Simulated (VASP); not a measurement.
Wanted: the native input for a VASP 6.6.1 run.

```yaml
Task: single point
Functional: PBE
Potentials_or_basis: VASP PAW PBE potentials, release 64 (S, Na_pv)
Cutoff: 520 eV
k_mesh: 2 × 2 × 3
Occupations: fermi-dirac, width 0.05 eV
Spin: no spin polarisation
Dipole_correction: no
Further_INCAR_settings: ALGO = Fast; EDIFF = 1e-06; NBANDS = 52
```

The structure of Na2S lies in POSCAR:

```
Na2S
1.0
   -3.2872570000      6.4277510000      3.2463220000
    3.2436440000     -3.3933350000      6.8079510000
    3.2505560000      3.2364700000     -0.0818890000
S Na
4 8
Direct
    0.9990790954      0.0126188564      0.0060570167
    0.9970128778      0.5050980458      0.5132018387
    0.4824731836      0.7337507213      0.7799737108
    0.5050588646      0.2479002000      0.2675343208
    0.1290216047      0.1899729866      0.4506033537
    0.1009765463      0.6940409595      0.9656880437
    0.6130261110      0.9325469574      0.2005536995
    0.6146625898      0.4321083575      0.7050179168
    0.3755001601      0.5716974549      0.3352304991
    0.3731820600      0.0503254311      0.8378439124
    0.8705534456      0.3175025214      0.0762545729
    0.8749031348      0.8132021342      0.5524255638
```

The cell was built by a generator and needn't be a form met in nature.

One way to write it, as run:

INCAR

```
PREC = Accurate ; ENCUT = 520
EDIFF = 1E-6 ; ISMEAR = -1
SIGMA = 0.05 ; LREAL = F
LASPH = T ; NELM = 100
ALGO = Fast ; ISIF = 2
LWAVE = F ; LCHARG = T
GGA = PE ; LELF = T
LVHAR = T ; NBANDS = 52
```

KPOINTS

```
Automatic mesh
0
Gamma
  2 2 3
```

Potentials or basis: VASP PAW PBE potentials, release 64 (S, Na_pv).

Command:

```sh
$ cat potpaw_PBE.64/S/POTCAR potpaw_PBE.64/Na_pv/POTCAR > POTCAR
$ mpirun -np 1 vasp_std > vasp.out
```

It gave:

```
Pressure               : 0.0 GPa
Largest force          : 0.555 eV/Å
Band gap on the k mesh : 2.31 eV
```

Caveat: the k mesh is coarse (spacing up to 0.47 Å⁻¹), so the values aren't converged.

Wall time 2.2 min on 1 thread of Intel(R) Xeon(R) 6975P-C (Granite Rapids), on a shared host, peak memory 0.4 GiB.
